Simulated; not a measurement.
The calculation used DFT PBE, scalar-relativistic, plane waves, PAW. Each cell gets a short relaxation within its symmetry: 420 eV, a coarse mesh through Γ, smearing of 0.15 eV, at most 16 steps to 0.08 eV/Å and 0.8 GPa. No spin polarisation. Energies are free energies per atom, good to about 0.1 eV/atom between metallic cells, end volumes are rough, and groups of ends are read at 0.1 Å.

Two unrelaxed guesses for Mg2CdS3:

A.

```xyz
6
Lattice="-2.5559 3.6114 3.7495 2.5559 -3.6114 3.7495 2.5559 3.6114 -3.7495" Properties=species:S:1:pos:R:3 pbc="T T T"
Mg    0.0000    0.0000    1.1533
Mg    0.0000    0.0000    6.3458
Cd    2.5559    0.0000    0.0000
S     2.5559    2.2749    0.0000
S     0.0000    1.3366    3.7495
S     0.0000    3.6114    0.0000
```

B.

```xyz
6
Lattice="3.8001 0.0000 0.0000 0.0000 3.8001 0.0000 0.0000 0.0000 8.2933" Properties=species:S:1:pos:R:3 pbc="T T T"
Mg    1.9000    0.0000    6.1302
Mg    0.0000    1.9000    2.1631
Cd    1.9000    1.9000    0.0000
S     1.9000    0.0000    3.1704
S     0.0000    1.9000    5.1229
S     0.0000    0.0000    0.0000
```

Task: Compare their energies before and after the relaxation.

Result: As given, B is lower by 0.75 eV/atom. Relaxed, B is lower by 0.65 eV/atom, so the order holds. A goes from Immm at 23.1 Å³/atom to Immm at 23.2 Å³/atom and gains 0.62 eV/atom. B goes from P-4m2 at 20.0 Å³/atom to P-4m2 at 24.3 Å³/atom and gains 0.52 eV/atom. The closest pair in A goes from Cd–S at 2.27 Å to Cd–S at 2.37 Å. The closest pair in B goes from Cd–S at 2.69 Å to Mg–S at 2.54 Å. At the end: counting S atoms around Cd and Mg (those within 1.25 times the shortest such distance or 1.15 times the sum of covalent radii), A has Mg 4, Cd 2 and B has Mg 5, Cd 4. The lowest end among all the guesses of this search lies 0.28 eV/atom under the better of the two.

No dispersion correction is applied, so the spacing and binding between layers, chains or molecules are poorly described (P-4m2), and this can change margins and order among such cells.

Of two of the runs behind this (PBE cell relaxation; inputs of 6 atoms), the shorter took 19 s of wall time and the longer 20 s, on one thread of Intel Xeon 6975P-C (Granite Rapids). Launch command: `dft run input.yaml --threads 1 --pin off --max-ram 2560MiB --backend cpu --events-out ev --progress --plain --runs-dir out`. The hosts were shared, and the program was a development build.
